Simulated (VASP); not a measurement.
# Nb: saddle point by the improved dimer method

Nb, defect, 15 atoms in the cell. PBE, improved dimer method; PAW potentials Nb_sv (PBE set).

Path: a Nb atom hops into a neighbouring Nb vacancy; Atoms free in the vibrations (from 0): 0, 1, 2, 3, 8.

## Input

INCAR.step1:
```
ALGO     = Normal         # electronic algorithm
EDIFF    = 1E-7           # SCF threshold, eV
EDIFFG   = -0.005         # ionic threshold
ENCUT    = 300            # plane-wave cutoff, eV
IBRION   = 2              # ionic algorithm
ISIF     = 2              # what is computed and relaxed
ISMEAR   = 1              # smearing method
ISYM     = 0            
KPAR     = 8            
LASPH    = T              # aspherical terms in the spheres
LCHARG   = F              # write CHGCAR
LREAL    = F              # projectors in reciprocal space
LWAVE    = F              # write WAVECAR
NELM     = 100            # most SCF steps
NSW      = 100            # ionic steps
POTIM    = 0.5            # step
PREC     = Accurate       # precision mode
SIGMA    = 0.1            # smearing width, eV
```

INCAR.step2, as INCAR.step1 but for:
```
- EDIFF = 1E-7
- EDIFFG = -0.005
+ EDIFF = 1E-6
+ EDIFFG = -0.02
```

INCAR.step3, as INCAR.step2 but for:
```
- IBRION = 2
- ISIF = 2
- NSW = 100
- POTIM = 0.5
+ IBRION = 44
+ NSW = 300
```

INCAR.step4, as INCAR.step3 but for:
```
- EDIFF = 1E-6
- EDIFFG = -0.02
- IBRION = 44
- NSW = 300
+ EDIFF = 1E-7
+ IBRION = 5
+ NFREE = 2
+ NSW = 1
+ POTIM = 0.015
```

KPOINTS:
```
k-points
0
Gamma
  3 3 3
```

POSCAR.step1:
```
Nb
1.0
    6.6558000000      0.0000000000      0.0000000000
    0.0000000000      6.6558000000      0.0000000000
    0.0000000000      0.0000000000      6.6558000000
Nb
15
Direct
    0.5000000000      0.0000000000      0.0000000000
    0.0000000000      0.5000000000      0.0000000000
    0.0000000000      0.0000000000      0.5000000000
    0.2500000000      0.2500000000      0.2500000000
    0.5000000000      0.5000000000      0.0000000000
    0.5000000000      0.0000000000      0.5000000000
    0.7500000000      0.2500000000      0.2500000000
    0.0000000000      0.5000000000      0.5000000000
    0.2500000000      0.7500000000      0.2500000000
    0.2500000000      0.2500000000      0.7500000000
    0.5000000000      0.5000000000      0.5000000000
    0.7500000000      0.7500000000      0.2500000000
    0.7500000000      0.2500000000      0.7500000000
    0.2500000000      0.7500000000      0.7500000000
    0.7500000000      0.7500000000      0.7500000000
```

POSCAR.step2:
```
Nb
1.0
    6.6558000000      0.0000000000      0.0000000000
    0.0000000000      6.6558000000      0.0000000000
    0.0000000000      0.0000000000      6.6558000000
Nb
15
Direct
    0.5000000000      0.0000000000      0.0000000000
    0.0000000000      0.5000000000      0.0000000000
    0.0000000000      0.0000000000      0.5000000000
    0.0000000000      0.0000000000      0.0000000000
    0.5000000000      0.5000000000      0.0000000000
    0.5000000000      0.0000000000      0.5000000000
    0.7500000000      0.2500000000      0.2500000000
    0.0000000000      0.5000000000      0.5000000000
    0.2500000000      0.7500000000      0.2500000000
    0.2500000000      0.2500000000      0.7500000000
    0.5000000000      0.5000000000      0.5000000000
    0.7500000000      0.7500000000      0.2500000000
    0.7500000000      0.2500000000      0.7500000000
    0.2500000000      0.7500000000      0.7500000000
    0.7500000000      0.7500000000      0.7500000000
```

POSCAR.step3:
```
Nb                                      
1.0
    6.6558000000      0.0000000000      0.0000000000
    0.0000000000      6.6558000000      0.0000000000
    0.0000000000      0.0000000000      6.6558000000
Nb
15
Direct
    0.5146575362      0.0004621053      1.0093982132
    0.0064359141      0.5071649841      1.0074939188
    0.0020722237      0.0074445493      0.5059250688
    0.1433478374      0.1340410212      0.1323037060
    0.5076796741      0.5065177475      1.0049710419
    0.5073505915      0.0095898260      0.5078081965
    0.7609892175      0.2579541227      0.2586278612
    0.0127867585      0.5101632070      0.5070067909
    0.2580057822      0.7597363829      0.2643696988
    0.2577450680      0.2578226251      0.7611235323
    0.5058612776      0.5076484018      0.5111768673
    0.7598555073      0.7583870524      0.2605685703
    0.7496133364      0.2616235287      0.7552279254
    0.2535412097      0.7589427599      0.7602166326
    0.7567753206      0.7548778153      0.7581903247

    0.0406166144      0.0387850518      0.0387885692
    0.0387827659      0.0406146339      0.0387879800
    0.0387825863      0.0387847339      0.0406112596
   -0.5577625541     -0.5577624797     -0.5577615176
    0.0406171792      0.0406147312      0.0387881372
    0.0406165481      0.0387839839      0.0406114461
    0.0407499747      0.0386451108      0.0386436699
    0.0387834782      0.0406144970      0.0406111884
    0.0386483931      0.0407541056      0.0386440411
    0.0386480374      0.0386456484      0.0407550044
    0.0406154567      0.0406145194      0.0406108119
    0.0407516916      0.0407533714      0.0386443636
    0.0407516737      0.0386453581      0.0407556405
    0.0386482785      0.0407535764      0.0407551046
    0.0407498763      0.0407531580      0.0407543011
```

POSCAR.step4:
```
Nb
1.0
    6.6558000000      0.0000000000      0.0000000000
    0.0000000000      6.6558000000      0.0000000000
    0.0000000000      0.0000000000      6.6558000000
Nb
15
Selective dynamics
Direct
    0.5163797585      0.0040208383      0.0049830934  T T T
    0.0047304876      0.5148237701      0.0051551336  T T T
    0.0044870825      0.0045409847      0.5161124179  T T T
    0.1343724871      0.1319188186      0.1334878378  T T T
    0.5079255781      0.5075905964      0.0025990978  F F F
    0.5075393128      0.0022077432      0.5082639943  F F F
    0.7512880968      0.2611010915      0.2620738418  F F F
    0.0011715812      0.5083656511      0.5089258136  F F F
    0.2619605586      0.7500755744      0.2623364808  T T T
    0.2613870991      0.2616926795      0.7512199276  F F F
    0.5003097736      0.5001449796      0.5008823007  F F F
    0.7582355396      0.7577320741      0.2647417145  F F F
    0.7576428042      0.2643973044      0.7582898272  F F F
    0.2636656373      0.7585142691      0.7592365334  F F F
    0.7656214577      0.7652497543      0.7661003341  F F F
```

POSCAR.step5:
```
Nb
1.0
    6.6558000000      0.0000000000      0.0000000000
    0.0000000000      6.6558000000      0.0000000000
    0.0000000000      0.0000000000      6.6558000000
Nb
15
Selective dynamics
Direct
    0.4999989533      0.0000002519      0.9999997645  T T T
    0.0000011176      0.4999997356      0.9999997856  T T T
    0.0000012275      0.0000001831      0.5000002407  T T T
    0.2504424403      0.2504424173      0.2504429854  T T T
    0.4999989664      0.4999997248      0.9999996480  F F F
    0.4999990933      0.0000004874      0.5000002814  F F F
    0.7495574275      0.2504425167      0.2504432752  F F F
    0.0000006889      0.4999998359      0.5000002616  F F F
    0.2504425147      0.7495574701      0.2504431902  T T T
    0.2504426442      0.2504423902      0.7495568036  F F F
    0.4999994132      0.4999996020      0.5000003166  F F F
    0.7495574315      0.7495575183      0.2504431409  F F F
    0.7495574962      0.2504425630      0.7495565480  F F F
    0.2504425861      0.7495574898      0.7495566670  F F F
    0.7495579993      0.7495578140      0.7495570913  F F F
```

Commands (each step's output is kept before the next begins):
```
cat potpaw_PBE.64/Nb_sv/POTCAR > POTCAR
cp INCAR.step1 INCAR
cp POSCAR.step1 POSCAR
mpirun -np 8 vasp_std > vasp.out
cp INCAR.step2 INCAR
cp POSCAR.step2 POSCAR
mpirun -np 8 vasp_std > vasp.out
# the block under the positions in POSCAR is the starting axis: the straight line between the two relaxed ends
cp INCAR.step3 INCAR
cp POSCAR.step3 POSCAR
mpirun -np 8 vasp_std > vasp.out
# POSCAR: the saddle point
cp INCAR.step4 INCAR
cp POSCAR.step4 POSCAR
mpirun -np 8 vasp_std > vasp.out
# POSCAR: the relaxed minimum
cp POSCAR.step5 POSCAR
mpirun -np 8 vasp_std > vasp.out
```

## Result

- Barrier (eV): 0.874
- Barrier with zero-point energies (eV): 0.864
- Imaginary frequency (cm⁻¹): 124
- Imaginary modes at the saddle: 1
- Attempt frequency (THz): 5.1
- Force evaluations of the dimer: 24
- Largest force left (eV/Å): 0.0197

Vibrations (cm⁻¹; a negative value is imaginary):

| Mode | Minimum | Saddle |
|---|---|---|
| 1 | 184 | 185 |
| 2 | 183 | 179 |
| 3 | 182 | 176 |
| 4 | 161 | 172 |
| 5 | 160 | 165 |
| 6 | 154 | 160 |
| 7 | 153 | 145 |
| 8 | 153 | 140 |
| 9 | 153 | 134 |
| 10 | 138 | 132 |
| 11 | 133 | 119 |
| 12 | 114 | 109 |
| 13 | 109 | 95 |
| 14 | 108 | 92 |
| 15 | 86 | -124 |

Harmonic rate, classical:

| Temperature (K) | Jumps per second |
|---|---|
| 300 | 0.011 |
| 600 | 2.3e+05 |
| 900 | 6.5e+07 |

The cell is Nb (16 atoms) with one Nb atom missing.

Limits: the cell holds 15 atoms, so the vacancy or interstitial meets its own images and the barrier isn't that of a lone defect; the attempt frequency counts five atoms alone, the hopping one and four around it, while all others are held.

VASP 6.6.1 took 3660 s on 8 cores (Intel Xeon Platinum 8488C (Sapphire Rapids)), a shared host.
